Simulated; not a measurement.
What strain does to AlGaP2 (ordering on zincblende)

AlGaP2 as one 4-atom ordering (R3m) on the zincblende lattice, relaxed with r2SCAN. The symmetry is R3m (No. 160, trigonal); a = 3.865 Å, c = 18.934 Å in the conventional setting, 20.41 Å³ an atom. Around Al lie 4 P at 2.37 Å; around Ga lie 4 P at 2.37 Å; around P lie 3 Al at 2.37 Å and 1 Ga at 2.37 Å; around P lie 3 Ga at 2.37 Å and 1 Al at 2.37 Å.

The axes x, y and z are those of this cell:
```
CELL_PARAMETERS angstrom
1.93255 1.11576 6.31133
-1.93255 1.11576 6.31133
0.00000 -2.23151 6.31133
ATOMIC_POSITIONS crystal
Al 0.00019 0.00019 0.00019
Ga 0.49989 0.49989 0.49989
P 0.37490 0.37490 0.37490
P 0.87502 0.87502 0.87502
```

Unstrained: The r2SCAN gap is indirect, 1.880 eV (Γ to k = (0.065, -0.469, -0.469)), below the direct gap of 2.293 eV at Γ. With HSE06 the valence top lies at Γ and the conduction bottom at F, 2.256 eV higher; the smallest vertical gap, at Γ, is 2.744 eV. Meshes: r2SCAN 8×8×8, HSE06 6×6×6. Strains are changes of length per length. After each strain the atoms were relaxed again with r2SCAN within the symmetry that the strain leaves, so tilts or polar shifts that break it weren't tested; points keep the names that they have in the unstrained zone. The calculation is spin-unpolarised, and the structure need not be a phase that has been made.

Changes of the least gap in eV (an overlap counts as a negative gap):
```csv
strain,volume change (%),space group,r2SCAN,HSE06,"energy rise, r2SCAN (meV/atom)"
uniaxial +2.13 % along z,+2.1,R3m,–,-0.075,–
```

Uniaxial +2.13 % along z, other directions held. HSE06: the gap goes from 2.256 to 2.181 eV (-0.075 eV); with HSE06 the top three valence levels at Γ, grouped 2+1 from the top over 23 meV, become 2+1 over 184 meV.

Where an edge lies off the special points, it is a point of the mesh or the k point where a search put PBE's edge or least direct gap, reused for the other functionals, whose own edges may lie a little apart.

Coordinates of k points refer to the reciprocal vectors of the primitive cell of the runs.

The splittings at Γ are without spin-orbit coupling, which regroups them where it is of like size or larger.

Wall-clock times with 4 atoms in the input: PBE band structure, 17 s on 2 threads; r2SCAN single point, 31 s on 2 threads; PBE relaxation, 78 s on 2 threads; r2SCAN relaxation, 78 s on 2 threads; HSE06 single point (2 runs), 2.5 to 8.6 min each on 2 to 4 threads. They ran on Arm Neoverse N1 (where recorded). Launch command of the longest: `dft run input.yaml --threads 2 --pin off --max-ram 2211MiB --backend cpu --events-out ev --progress --plain --runs-dir out`. This isn't a like-for-like benchmark. Some hosts were shared with other jobs. The program was a development build.
